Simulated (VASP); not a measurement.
## TiS2: single point with PBE+D3(BJ)

TiS2, a slab with vacuum:

```
Ti S
1.0
     3.30847    0.00000    0.00000
    -1.65424    2.86522    0.00000
     0.00000    0.00000   32.00000
Ti S
1 2
Direct
  0.00000 0.00000 0.50000
  0.33333 0.66667 0.54716
  0.33333 0.66667 0.45284
```

The cell was built by a generator and needn't be a form met in nature.

| Item | Value |
| --- | --- |
| Program | VASP 6.6.1 |
| Task | single point |
| Functional | PBE |
| Dispersion | D3(BJ) |
| Potentials or basis | VASP PAW PBE potentials, release 64 (Ti_sv, S) |
| Cutoff | 520 eV |
| k mesh | 6 × 6 × 1 |
| Occupations | gaussian, width 0.1 eV |
| Spin | no spin polarisation |
| Dipole correction | yes |
| Further INCAR settings | ALGO = Fast; EDIFF = 1e-07; NBANDS = 19 |

| Property | Result |
| --- | --- |
| Band gap on the k mesh | 0.85 eV, indirect (least direct gap 1.06 eV) |
| Dispersion energy per atom | -0.282 eV |
| Ionisation potential of the upper face | 6.82 eV |

Levels at points of the mesh, in eV from the valence-band top:
```tsv
k point	band 10	band 11	band 12	band 13	band 14	band 15
(0.00, 0.00, 0.00)	-0.42	-0.09	-0.09	1.88	3.41	3.41
(0.50, 0.00, 0.00)	-1.48	-0.35	-0.34	0.85	2.83	3.20
```

Run time: 98 s on 1 thread of AMD EPYC 9R14 (Zen 4) (shared host), peak memory 0.42 GiB.

A hybrid or GW would open this gap; PBE tends to underestimate it.
